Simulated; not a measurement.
Theory: DFT PBE, scalar-relativistic, plane waves, PAW. All cells share a 420 eV cutoff and Γ-centred k meshes spaced about 0.3 Å⁻¹ or finer (0.25 for metals, 2π included). No spin polarisation.

These are static total energies at zero pressure.

Two forms of Ga3As4Se were relaxed alike.

A.

```yaml
crystal:
  lattice:
    - [5.43179, 0.00000, 0.00000]
    - [0.00000, 5.43179, 0.00000]
    - [0.00000, 0.00000, 5.43179]
  atoms:
    - { symbol: Ga, position: [0.50000, 0.00000, 0.00000] }
    - { symbol: Ga, position: [0.00000, 0.50000, 0.00000] }
    - { symbol: Ga, position: [0.00000, 0.00000, 0.50000] }
    - { symbol: As, position: [0.00000, 0.50000, 0.50000] }
    - { symbol: As, position: [0.50000, 0.00000, 0.50000] }
    - { symbol: As, position: [0.50000, 0.50000, 0.00000] }
    - { symbol: As, position: [0.50000, 0.50000, 0.50000] }
    - { symbol: Se, position: [0.00000, 0.00000, 0.00000] }
```

B.

```yaml
crystal:
  lattice:
    - [4.02992, 0.00000, 0.00000]
    - [-2.01496, 3.49001, 0.00000]
    - [0.00000, 0.00000, 14.56626]
  atoms:
    - { symbol: Ga, position: [0.33333, 0.66667, 0.07282] }
    - { symbol: Ga, position: [0.66667, 0.33333, 0.30096] }
    - { symbol: Ga, position: [0.00000, 0.00000, 0.52982] }
    - { symbol: As, position: [0.33333, 0.66667, 0.24245] }
    - { symbol: As, position: [0.66667, 0.33333, 0.47164] }
    - { symbol: As, position: [0.00000, 0.00000, 0.70278] }
    - { symbol: As, position: [0.33333, 0.66667, 0.77457] }
    - { symbol: Se, position: [0.00000, 0.00000, 0.00297] }
```

Question: Which form is favoured at zero pressure, and by what margin per atom?

Answer: B is lower, by 138 meV/atom. A has space group Pm-3m (No. 221), 20.0 Å³/atom and no gap on its mesh; B has space group P3m1 (No. 156), 25.6 Å³/atom and no gap. Counting As or Se atoms around Ga (for each partner element, those within 1.25 times its shortest distance or 1.15 times the sum of covalent radii, where it is the nearest in units of that sum or under 1.3), A has Ga 6 and B has Ga 4. B holds As–As nets (shortest 2.55 Å); in A the shortest As–As distance is 2.72 Å, near bonding range too. In A, around Ga lie 2 Se at 2.72 Å and 4 As at 2.72 Å; As on a site of symmetry 4/mmm has 2 As at 2.72 Å and 4 Ga at 2.72 Å; around Se lie 6 Ga at 2.72 Å; 1 more site not described. In B, Ga on its first site is surrounded by 1 As at 2.47 Å and 3 Se at 2.54 Å; around As on its first site lie 4 Ga at 2.47–2.48 Å; around Se lie 3 Ga at 2.54 Å; 5 more sites not described. Both come from trial cells of a structure search.

Weakly bound directions are ill-defined at this level, which has no dispersion term (P3m1), and this can change margins and order among such cells. In Pm-3m, P3m1 an odd number of electrons in the primitive cell allows no gap without spin; a larger cell or a magnetic state could open one. B has imaginary phonons (to 34i cm⁻¹ on its k mesh, which matters in a metal), so it may be a saddle point. A kick in its own cell came back all the same. Other cells relaxed within their symmetry can be saddle points.

Wall times, where recorded: PBE cell relaxation (2 runs, 8 atoms), 1.8 to 5.1 min each on one thread; PBE phonon run, 53 min on 3 threads. They ran on Intel Xeon at 2.5 GHz (Skylake/Cascade Lake). Launch command of the longest: `dft run input.yaml --threads 3 --pin off --max-ram 7680MiB --backend cpu --events-out ev --progress --plain --runs-dir out`. The times give a sense of scale, and aren't a controlled comparison. The hosts were shared, and the program was a development build.
